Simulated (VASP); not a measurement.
Set up this calculation in VASP 6.6.1, as the native input.

```
Task                   : single point
Functional             : PBEsol
Potentials or basis    : VASP PAW PBE potentials, release 64 (Yb, H)
Cutoff                 : 520 eV
k mesh                 : 10 × 10 × 10
Occupations            : gaussian, width 0.05 eV
Spin                   : no spin polarisation
Dipole correction      : no
Further INCAR settings : ALGO = Normal; EDIFF = 1e-07; NBANDS = 22
```

The structure of YbH3 lies in POSCAR:

```
YbH3
1.0
    0.0000000000      2.7662617753      2.7662617753
    2.7662617753      0.0000000000      2.7662617753
    2.7662617753      2.7662617753      0.0000000000
Yb H
1 3
Direct
    0.0000000000      0.0000000000      0.0000000000
    0.5000000000      0.5000000000      0.5000000000
    0.2500000000      0.2500000000      0.2500000000
    0.7500000000      0.7500000000      0.7500000000
```

The cell comes from a database or a generator and needn't be the stable form of this composition.

These files were run (other wordings do the same):

INCAR

```
SYSTEM = YbH3
PREC = Accurate
ENCUT = 520
EDIFF = 1E-7
ISMEAR = 0
SIGMA = 0.05
LREAL = .False.
LASPH = .True.
NELM = 80
ALGO = Normal
ISIF = 2
LWAVE = .False.
LCHARG = .True.
GGA = PS
LELF = .True.
LVHAR = .True.
NBANDS = 22
```

KPOINTS

```
Automatic mesh
0
Gamma
  10 10 10
  0 0 0
```

Potentials or basis: VASP PAW PBE potentials, release 64 (Yb, H).

Command:

```sh
$ cat potpaw_PBE.64/Yb/POTCAR potpaw_PBE.64/H/POTCAR > POTCAR
$ mpirun -np 1 vasp_std > vasp.out
```

It gave:

The pressure is -15.6 GPa and the band gap on the k mesh is none (metal or under the smearing width).

Caveat: so large a pressure means that the cell lies far from this level's equilibrium, or that cutoff or potentials fall short; the potentials were made for another functional, which shifts forces and pressure; without U or exact exchange the f levels are misplaced, which can close gaps and shift moments and volumes.

Run time: 45 s on 1 thread of Intel(R) Xeon(R) 6975P-C (Granite Rapids) (shared host), peak memory 0.21 GiB.
